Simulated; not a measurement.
# CrSe, blende type: one geometry, two states

Aim: solve CrSe, blende type (a borrowed structure type, volume estimated) from each of its saved states, at one geometry and mesh, and see which is lowest and how they differ.

Program: an electronic-structure code. Level of theory: DFT, r2SCAN, plane waves, PAW. These are calculated values, not measurements.

**1. The structure**

It takes space group F-43m (No. 216, cubic). Conventional cell: a = 5.984 Å, b = 5.984 Å, c = 5.984 Å, α = 90.00°, β = 90.00°, γ = 90.00°. Around Cr (site symmetry -43m) lie 4 Se at 2.59 Å. Se (site symmetry -43m) has 4 Cr at 2.59 Å as nearest neighbours.

Coordinates:

```
Cr Se
1.0
     2.99210    2.99210    0.00000
    -2.99210    2.99210    0.00000
     0.00000    0.00000    5.98420
Cr Se
2 2
Direct
  0.00000 0.00000 0.00000
  0.50000 0.50000 0.50000
  0.50000 0.00000 0.25000
  0.00000 0.50000 0.75000
```

The states: A, Cr1 up, Cr2 up (collinear spin); B, Cr1 up, Cr2 down (collinear spin). Each run reads its own saved solution as saved_state.

**2. State A: the run**

Contents of input.yaml:

```yaml
crystal:
  lattice:
    - [2.99209831, 2.99209831, 0.0]
    - [-2.99209831, 2.99209831, 0.0]
    - [0.0, 0.0, 5.98419662]
  atoms:
    - { symbol: Cr, position: [0.0, 0.0, 0.0], spin: 4.0 }
    - { symbol: Cr, position: [0.5, 0.5, 0.5], spin: 4.0 }
    - { symbol: Se, position: [0.5, 0.0, 0.25] }
    - { symbol: Se, position: [0.0, 0.5, 0.75] }
kpoints:
  mp_grid: { grid: [4, 4, 3], shift: [0.0, 0.0, 0.0] }
  band_path:
    path:
      - [0.75, 0.0, 0.0]
      - [0.0, 0.0, 0.0]
      - [0.5, 0.0, 0.5]
      - [0.75, 0.25, 0.0]
      - [0.5, 0.5, 0.0]
    npoints: 13
magnetization:
  spin_polarized: true
scf:
  occupations: { method: gaussian, width: 0.0118 }
  lower_state_search: "off"
  max_iter: 200
hamiltonian:
  pseudopotentials: { kind: paw }
  xc: r2scan
basis:
  ecutwfc: 500
  fft_grid_basis: typed
output:
  forces: true
  stress: true
  eigenvalues: true
  bader: true
  populations: true
  elf: true
  write_potential: true
  volumetric_format: npy
  dos:
    e_range: [-12, 8]
    de: 0.05
    projected: { site_lists: { Cr: [Cr], Se: [Se] } }
checkpoint:
  read: saved_state
```

**4. Run from state B**

Edit input.yaml of step 2 so:

```diff
@@ -7,3 +7,3 @@
     - { symbol: Cr, position: [0.0, 0.0, 0.0], spin: 4.0 }
-    - { symbol: Cr, position: [0.5, 0.5, 0.5], spin: 4.0 }
+    - { symbol: Cr, position: [0.5, 0.5, 0.5], spin: -4.0 }
     - { symbol: Se, position: [0.5, 0.0, 0.25] }
@@ -12,10 +12,2 @@
   mp_grid: { grid: [4, 4, 3], shift: [0.0, 0.0, 0.0] }
-  band_path:
-    path:
-      - [0.75, 0.0, 0.0]
-      - [0.0, 0.0, 0.0]
-      - [0.5, 0.0, 0.5]
-      - [0.75, 0.25, 0.0]
-      - [0.5, 0.5, 0.0]
-    npoints: 13
 magnetization:
```

(Steps that only read results are left out.)

Before running it: what results should come out? Wanted: for each run, free energy; largest site moment; size of the net moment; gap; pressure; largest force.

The runs gave:

| state | free energy (meV/atom) | largest site moment (μB) | size of the net moment (μB/cell) | gap (eV) | pressure (GPa) | largest force (eV/Å) | SCF cycles |
| --- | --- | --- | --- | --- | --- | --- | --- |
| A | 0.0 | 3.67 | 8.00 | half-metal | -4.8 | 0.00 | 8 |
| B | 124.4 | 3.55 | 0.00 | metal | -5.0 | 0.00 | 9 |

What this shows: State A lies lowest, 124.4 meV per atom under state B. They differ in kind: A is a half-metal, B is a metal. Every run converged, so convergence alone does not show that a state is the lowest.

Caveats: the k mesh is coarse for a cell without a gap.

Of two timed runs behind this (inputs of 4 atoms), the shorter took 58 s of wall time and the longer 73 s, on one thread (processor not recorded). The program was a development build.
